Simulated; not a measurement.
The calculation used DFT PBE, scalar-relativistic, plane waves, PAW. Several structures of ScAl₃N₄ were relaxed, and the powder pattern of one of them was computed from 10° to 70° in 2θ (λ = 1.5406 Å; lines under 1 % are left out).

Cu Kα1 powder pattern (kinematic, no thermal factors).
```tsv
2θ (°)	relative intensity
21.05	7
29.95	6
36.90	35
42.87	100
48.23	2
53.17	2
62.23	57
```

Problem. Which structure gives it?
A.

```
Sc Al N
1.0
     4.21604    0.00000    0.00000
     0.00000    4.21604    0.00000
     0.00000    0.00000    4.21604
Sc Al N
1 3 4
Direct
  0.00000 0.00000 0.00000
  0.50000 0.00000 0.50000
  0.50000 0.50000 0.00000
  0.00000 0.50000 0.50000
  0.00000 0.50000 0.00000
  0.50000 0.50000 0.50000
  0.00000 0.00000 0.50000
  0.50000 0.00000 0.00000
```

B.

```
Sc Al N
1.0
    -2.27004    2.27004    4.49674
     2.27004   -2.27004    4.49674
     2.27004    2.27004   -4.49674
Sc Al N
1 3 4
Direct
  0.50000 0.50000 0.00000
  0.25000 0.75000 0.50000
  0.75000 0.25000 0.50000
  0.00000 0.00000 0.00000
  0.36541 0.89791 0.00000
  0.10209 0.10209 0.46749
  0.63459 0.63459 0.53251
  0.89791 0.36541 0.00000
```

C.

```
Sc Al N
1.0
     3.21812    0.00000    0.00000
    -1.60906    2.78698    0.00000
     0.00000    0.00000   10.33231
Sc Al N
1 3 4
Direct
  0.00000 0.00000 0.24725
  0.00000 0.00000 0.75016
  0.66667 0.33333 0.51172
  0.66667 0.33333 0.98885
  0.00000 0.00000 0.45658
  0.00000 0.00000 0.93572
  0.66667 0.33333 0.17264
  0.66667 0.33333 0.69709
```

D.

```
Sc Al N
1.0
     4.52920    0.00000    0.00000
     0.00000    4.52920    0.00000
     0.00000    0.00000    4.52920
Sc Al N
1 3 4
Cartesian
  0.0000 0.0000 0.0000
  2.2646 2.2646 0.0000
  2.2646 0.0000 2.2646
  0.0000 2.2646 2.2646
  3.3394 3.3394 1.1898
  3.3394 1.1898 3.3394
  1.1898 3.3394 3.3394
  1.1898 1.1898 1.1898
```

Solution. A. Its strongest line, at 2θ = 42.87°, has d = λ/(2 sin θ) = 2.108 Å and is the (2 0 0) reflection of the conventional Pm-3m cell with a = 4.216 Å. The others have their strongest lines at 34.3° (B); 36.6° (C); 34.3° (D).

The cells needn't be stable.
